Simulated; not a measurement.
Method: DFT PBE, scalar-relativistic, plane waves, PAW. Settings: cutoff 420 eV, Γ-centred meshes spaced at most about 0.3 Å⁻¹, and about 0.25 Å⁻¹ or finer for metals (2π included), Gaussian smearing. No spin polarisation.

Each guess is relaxed in cell and atoms at zero pressure, on a coarse mesh first where it starts far from rest and then on a converged one. The steps can't lower the symmetry of the start, but it can rise. Energies are static (0 K, no zero-point motion).

Two unrelaxed guesses for TaAl₅N₆:

A.

```
CELL_PARAMETERS angstrom
3.32930 0.00000 0.00000
0.00000 3.32930 0.00000
0.00000 0.00000 14.12504
ATOMIC_POSITIONS crystal
Ta 0.50000 0.50000 0.00000
Al 0.00000 0.00000 0.83333
Al 0.00000 0.00000 0.16667
Al 0.50000 0.50000 0.33333
Al 0.00000 0.00000 0.50000
Al 0.50000 0.50000 0.66667
N 0.00000 0.00000 0.00000
N 0.50000 0.50000 0.16667
N 0.00000 0.00000 0.33333
N 0.50000 0.50000 0.50000
N 0.00000 0.00000 0.66667
N 0.50000 0.50000 0.83333
```

B.

```
CELL_PARAMETERS angstrom
3.13142 0.00000 0.00000
-1.56571 2.71189 0.00000
0.00000 0.00000 18.43677
ATOMIC_POSITIONS crystal
Ta 0.33333 0.66667 0.50000
Al 0.33333 0.66667 0.66667
Al 0.33333 0.66667 0.83333
Al 0.33333 0.66667 0.00000
Al 0.33333 0.66667 0.16667
Al 0.33333 0.66667 0.33333
N 0.00000 0.00000 0.58333
N 0.00000 0.00000 0.75000
N 0.00000 0.00000 0.91667
N 0.00000 0.00000 0.08333
N 0.00000 0.00000 0.25000
N 0.00000 0.00000 0.41667
```

**Question.** Where do they end, and which end is lower?

**Answer.** A ends lower, by 0.37 eV/atom. A: P4/mmm at 13.0 Å³/atom → P4/mmm at 9.0 Å³/atom; B: P-6m2 at 13.0 Å³/atom → P-6m2 at 9.4 Å³/atom. Counting N atoms around Al and Ta (those within 1.25 times the shortest such distance or 1.15 times the sum of covalent radii, 1.27 where that leaves under three), the end of A and the end of B both have Ta 6, Al 6. End of A. Conventional cell: a = 2.940 Å, c = 12.531 Å. Ta is surrounded by 4 N at 2.08 Å, 2 N at 2.26 Å, 4 Ta at 2.94 Å and 8 Al at 3.06 Å; around Al on a site of symmetry 4mm lie 5 N at 2.02–2.08 Å, 1 N at 2.24 Å, 8 Al at 2.90–2.94 Å and 4 Ta at 3.06 Å; N on a site of symmetry 4/mmm has 4 Ta at 2.08 Å and 2 Al at 2.24 Å; 5 more sites not described. End of B. Conventional cell: a = 2.867 Å, c = 15.839 Å. Ta has 6 N at 2.20 Å, 2 Al at 2.75 Å and 6 Ta at 2.87 Å; around Al on a site of symmetry 3m lie 6 N at 2.09–2.10 Å, 1 Al at 2.59 Å and 1 Ta at 2.75 Å; around N on its first site lie 3 Al at 2.10 Å and 3 Ta at 2.20 Å; 4 more sites not described.

Ends held by symmetry can be saddle points. Spin–orbit coupling, which can matter for Ta, is left out.
